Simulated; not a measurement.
Notes on TiSe

```
Se Ti
1.0
     0.00000    3.55638    0.00000
     4.05591   -1.77819    0.00000
     1.67886    0.00000   -5.84334
Se Ti
2 2
Direct
  0.16200 0.32400 0.26800
  0.83800 0.67600 0.73200
  0.50000 0.00000 0.50000
  0.00000 0.00000 0.00000
```

Single point with PBE, no spin polarisation. Cutoff 420 eV, PAW datasets, 9×9×5 Γ-centred k mesh, fermi-dirac filling (width 0.1 eV).

Problem. What happens at the Fermi level?

Solution. It is a metal, with about 6.3 states/eV a cell as the mean within 0.25 eV of the Fermi level, mostly Ti d (89 %).

Problem. Is the cell too large or too small?

Solution. The pressure is 6.5 GPa (compression positive), so with the atoms held at these fractions the cell would first expand; the forces are large, so a full relaxation may end otherwise. The principal stresses 4.4, 5.8, 9.5 GPa differ, so its shape would change too.

Problem. Where is the largest force?

Solution. The largest is on Se1 (and as large on other atoms): 3.10 eV/Å, components (3.01, 0.00, 0.74). It makes 125° with the line to a nearest neighbour, Ti4 at 2.36 Å.

Problem. Give the Bader charges.

Solution. Bader charges in e: Ti +1.12 to +1.32, Se -1.22. In the mean Ti gives up most and Se takes most.

Origin: a known structure type with other elements, at an estimated volume, so it need not be a known compound. Caveats: many states at the Fermi level without spin polarisation, so a magnetic state may lie lower; atoms or cell far from equilibrium.

The run behind this (4 atoms in its input) took 41 s of wall time on one thread (processor not recorded). The program was a development build.
